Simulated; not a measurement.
Structure: an ordered 4-atom cell of Mg2SO on the zincblende lattice (P-4m2), at its r2SCAN minimum. It is tetragonal, P-4m2 (No. 115); a = 3.675 Å, c = 4.884 Å in the conventional setting, 16.49 Å³ an atom. O is surrounded by 4 Mg at 2.06 Å; Mg is surrounded by 2 O at 2.06 Å and 2 S at 2.38 Å; S is surrounded by 4 Mg at 2.38 Å.

4 runs of the program on this cell differ in the functional (and in the settings that go with it). Levels are in eV from each run's valence top; v1 is the last filled band, c1 the first empty one.

Run A, mean stress 0.0 GPa (compression positive):
```
point     v5     v3     v1    c1    c2    c3
    Γ  -2.42  -0.79  -0.16  2.19  5.54  7.22
    X  -2.94  -2.02  -0.05  4.85  7.24  8.02
    M  -3.73  -1.56  -1.55  3.70  4.92  7.62
```

Run B, mean stress -0.1 GPa (compression positive):
```
point     v5     v3     v1    c1    c2    c3
    Γ  -2.75  -0.92  -0.17  2.68  6.08  7.79
    X  -3.13  -2.43  -0.05  5.45  7.87  8.61
    M  -4.12  -1.72  -1.53  4.22  5.55  8.23
```

Run C, mean stress -0.1 GPa (compression positive):
```
point     v5     v3     v1    c1    c2    c3
    Γ  -2.77  -0.92  -0.17  3.38  6.79  8.53
    X  -3.18  -2.46  -0.06  6.19  8.61  9.35
    M  -4.16  -1.74  -1.54  4.94  6.27  8.97
```

Run D, mean stress +2.0 GPa (compression positive):
```
point     v5     v3     v1    c1    c2    c3
    Γ  -2.32  -0.72  -0.15  1.64  4.97  6.58
    X  -2.91  -1.93  -0.05  4.32  6.58  7.34
    M  -3.67  -1.51  -1.48  3.17  4.48  6.99
```

Task: Match the runs to PBE, r2SCAN, HSE06, PBE0.

Result: A is r2SCAN, B is HSE06, C is PBE0, D is PBE. In order of the gap: PBE 1.64, r2SCAN 2.19, HSE06 2.68, PBE0 3.38 eV.

(Calculated; spin-unpolarised; the phase may be known or hypothetical.)

The stress of a hybrid is loosely converged in these runs.

The meshes of the hybrids are coarse, so their gaps aren't converged to the digits shown.

Wall times with 4 atoms in the input: PBE band structure, 6 s; r2SCAN single point, 9.2 s; PBE relaxation, 17 s; r2SCAN relaxation, 26 s; PBE0 single point, 53 s; HSE06 single point, 53 s. They ran on 2 threads (processor not recorded). Launch command: `dft run input.yaml --threads 2 --pin off --max-ram 2211MiB --backend cpu --events-out ev --progress --plain --runs-dir out`. The times give a sense of scale, and aren't a controlled comparison. The program was a development build.
